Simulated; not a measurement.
Level of theory: DFT PBE, scalar-relativistic, plane waves, PAW. All cells share a 420 eV cutoff and Γ-centred k meshes spaced at most about 0.3 Å⁻¹ (about 0.25 or finer for metals, 2π included). No spin polarisation.

Each guess is relaxed in cell and atoms at zero pressure, on a coarse mesh first where it starts far from rest and then on a converged one. The steps can't lower the symmetry of the start, but it can rise. Energies are static (0 K, no zero-point motion).

Two unrelaxed guesses for LaNb2O2:

A.

```
La Nb O
1.0
     4.03739    0.00000    0.00000
     0.00000    4.03739    0.00000
     0.00000    0.00000    5.47660
La Nb O
1 2 2
Direct
  0.00000 0.00000 0.00000
  0.00000 0.50000 0.50000
  0.50000 0.00000 0.50000
  0.50000 0.50000 0.24000
  0.50000 0.50000 0.76000
```

B.

```
La Nb O
1.0
     3.46563    0.00000    0.00000
    -1.73282    3.00133    0.00000
     0.00000    0.00000   15.11195
La Nb O
2 4 4
Direct
  0.66667 0.33333 0.25000
  0.33333 0.66667 0.75000
  0.00000 0.00000 0.39422
  0.00000 0.00000 0.10578
  0.00000 0.00000 0.60578
  0.00000 0.00000 0.89422
  0.66667 0.33333 0.99442
  0.33333 0.66667 0.49442
  0.66667 0.33333 0.50558
  0.33333 0.66667 0.00558
```

Problem. Where do they end, and which end is lower?

Solution. B ends lower, by 247 meV/atom. A: P4/mmm at 17.9 Å³/atom → P4/mmm at 15.8 Å³/atom; B: P6_3/mmc at 15.7 Å³/atom → P6_3/mmc at 15.5 Å³/atom. Counting O atoms around La and Nb (those within 1.25 times the shortest such distance or 1.15 times the sum of covalent radii, 1.27 where that leaves under three), the end of A has La 8, Nb 4 and the end of B has La 6, Nb 3. End of A. Conventional cell: a = 3.773 Å, c = 5.551 Å. Around La lie 8 O at 3.07 Å and 8 Nb at 3.36 Å; around Nb lie 4 O at 2.27 Å, 4 Nb at 2.67 Å and 4 La at 3.36 Å; O is surrounded by 4 Nb at 2.27 Å, 1 O at 2.53 Å, 1 O at 3.02 Å and 4 La at 3.07 Å. End of B. Conventional cell: a = 3.334 Å, c = 16.083 Å. La has 6 O at 2.55 Å, 6 La at 3.33 Å and 6 Nb at 3.35 Å; Nb is surrounded by 3 O at 2.20 Å, 1 Nb at 2.57 Å, 6 Nb at 3.33 Å and 3 La at 3.35 Å; O is surrounded by 3 Nb at 2.20 Å and 3 La at 2.55 Å.

Ends held by symmetry can be saddle points. Neither end is the lowest form computed: that has space group P-3m1 (No. 164) and lies 236 meV/atom below the better end. In P4/mmm an odd number of electrons in the primitive cell allows no gap without spin; a larger cell or a magnetic state could open one. A magnetic state wasn't ruled out in cells without spin, among them P6_3/mmc, P4/mmm. Some structure types and database cells were kept out of the candidates from the start, so a known form may be missing.
